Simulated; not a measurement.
Start of a relaxation of Al3N2:

```cif
data_structure
_symmetry_space_group_name_H-M 'P 1'
_symmetry_Int_Tables_number 1
_cell_length_a 5.0469
_cell_length_b 5.0469
_cell_length_c 5.0469
_cell_angle_alpha 138.699
_cell_angle_beta 108.435
_cell_angle_gamma 86.131
_cell_volume 77.47
loop_
_atom_site_label
_atom_site_type_symbol
_atom_site_fract_x
_atom_site_fract_y
_atom_site_fract_z
_atom_site_occupancy
Al1 Al 0.00000 0.00000 0.00000 1
Al2 Al 0.70320 0.50000 0.20320 1
Al3 Al 0.29680 0.50000 0.79680 1
N1 N 0.72450 0.22450 0.50000 1
N2 N 0.27550 0.77550 0.50000 1
```

All numbers below come from DFT PBE, scalar-relativistic, plane waves, PAW. Cutoff 420 eV, Gaussian smearing, Γ-centred meshes. Cell and atoms relax first on a coarse mesh and then on a finer one. In between, the cell is made exact in the group found at 0.06 Å. In metals the finer mesh still leaves noise of several meV/atom or more. The steps can't lower the symmetry of their start. No spin polarisation in the relaxation; trial moments died out in a coarse test.

A guess keeps its type if space group and coordination stay and the shape of the cell changes little (axis ratios within about 15 %, angles within 6°); the volume may change.

Question: Will the relaxed cell still be of the starting type?

Answer: It doesn't keep its type. The symmetry stays Immm (No. 71). The volume per atom shrinks by 22.7 %, from 15.5 to 12.0 Å³. The shortest distance goes from 2.40 Å (Al–Al) to 1.94 Å (Al–N). Counting neighbours within 15 % of an atom's shortest distance, the start has Al 8/9, N 8 and the end Al 4/5, N 6. In detail, at the end Al on a site of symmetry mmm is surrounded by 4 N at 1.94 Å; around Al on a site of symmetry mm2 lie 4 N at 2.19 Å and 3 Al at 2.49–2.63 Å; N has 2 Al at 1.94 Å and 4 Al at 2.19 Å.

```cif
data_structure
_symmetry_space_group_name_H-M 'P 1'
_symmetry_Int_Tables_number 1
_cell_length_a 5.2224
_cell_length_b 5.2224
_cell_length_c 5.2224
_cell_angle_alpha 150.869
_cell_angle_beta 119.115
_cell_angle_gamma 68.895
_cell_volume 59.86
loop_
_atom_site_label
_atom_site_type_symbol
_atom_site_fract_x
_atom_site_fract_y
_atom_site_fract_z
_atom_site_occupancy
Al1 Al 0.00000 0.00000 0.00000 1
Al2 Al 0.35519 0.85519 0.50000 1
Al3 Al 0.64481 0.14481 0.50000 1
N1 N 0.26878 0.50000 0.76878 1
N2 N 0.73122 0.50000 0.23122 1
```

The last run used a 16×16×16 mesh for its 5-atom cell and Gaussian smearing of 0.10 eV. Weakly bound directions are ill-defined at this level, which has no dispersion term. An odd number of electrons in the primitive cell allows no gap without spin; a larger cell or a magnetic state could open one. Symmetry constrained the relaxation, so the result can be a saddle point. Another cell of Al3N2 relaxed alike, in P2_1/m, lies 0.65 eV/atom lower, so this cell isn't the stable form at this level.

In counts of neighbours, a slash parts the counts of unlike sites.

Wall time of the runs, where recorded: PBE single point (3 runs, 5 atoms), 3.2 to 26 s each; PBE cell relaxation (3 runs, 5 to 10 atoms), 70 s to 5.3 min each. They ran on one thread of Arm Neoverse V1. Launch command: `dft run input.yaml --threads 1 --pin off --max-ram 2560MiB --backend cpu --events-out ev --progress --plain --runs-dir out`. This isn't a like-for-like benchmark. The hosts were shared with other jobs. The program was a development build.
